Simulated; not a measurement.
**YbMn2Ge2 in the ThCr2Si2-type structure**

**The experiment.** The Crystallography Open Database holds a cell as deposited of tetragonal YbMn2Ge2 (space group I4/mmm), temperature not stated (2000): a, c = 4.043, 10.941 Å, 17.89 Å³/atom.

The computed numbers are results of PBE, scalar-relativistic (collinear spin) in a plane-wave PAW code at 420 eV, Γ-centred 10×10×5 mesh, 0.05 eV Gaussian smearing. The datasets are the program's generated set soft_2.

```yaml
crystal:
  lattice:
    - [0.00000, 3.94775, 0.00000]
    - [3.94775, 0.00000, 0.00000]
    - [3.94775, 3.94775, -10.88433]
  atoms:
    - { symbol: Yb, position: [0.00000, 0.00000, 0.00000] }
    - { symbol: Mn, position: [0.75000, 0.25000, 0.75000] }
    - { symbol: Mn, position: [0.25000, 0.75000, 0.75000] }
    - { symbol: Ge, position: [0.37979, 0.37979, 0.62021] }
    - { symbol: Ge, position: [0.62021, 0.62021, 0.37979] }
    - { symbol: Yb, position: [0.00000, 0.00000, 0.50000] }
    - { symbol: Mn, position: [0.75000, 0.25000, 0.25000] }
    - { symbol: Mn, position: [0.25000, 0.75000, 0.25000] }
    - { symbol: Ge, position: [0.37979, 0.37979, 0.12021] }
    - { symbol: Ge, position: [0.62021, 0.62021, 0.87979] }
```

The start was a prototype's sites filled with these elements; the Crystallography Open Database holds the compound in this structure.

Magnetic state: antiferromagnetic, site spin moments Mn 2.17, -2.17; Ge -0.07, 0.07 μB.

The geometry was relaxed with PBE and stays fixed; the gap of the first row includes a band path, the others are on their meshes. A negative pressure means that the level wants a smaller cell.

```tsv
level	k-mesh	gap (eV)	P (GPa)	largest spin moment (μB)	f electrons (Löwdin)
PBE	10×10×5	metal	0.0	2.17	13.71
```

Question: And under PBEsol (10×10×5): gap, the largest spin moment, pressure?

Answer: Gap zero (metallic), pressure -5.2 GPa, largest spin moment 2.15 μB.

**Against experiment.** PBE gives 3.948, 10.884 Å and 16.96 Å³/atom, −5.2 % in volume (−1.7 % in length) from the database's cell. The axes miss by −2.4 %, −0.5 %. PBE more often overestimates volumes; a smaller cell in an f-electron compound without U suggests that the f electrons bond too much.

No row holds spin–orbit coupling, which matters for elements this heavy.

Without a U the 4f levels of Yb lie too near the Fermi level, so their share of the states there, and what hangs on it, is overstated. The run wasn't fully tested for a lower electronic state.

Pressures are a third of the stress tensor's trace.

Of two of the runs behind this (inputs of 10 atoms), the shorter took 70 s of wall time and the longer 6.4 min, on 4 threads of Arm Neoverse V2. Of these: PBEsol single point, 70 s. Launch command: `dft run input.yaml --threads 4 --pin off --max-ram 7168MiB --backend cpu --events-out ev --progress --plain --runs-dir out`. The hosts were shared, and the program was a development build.
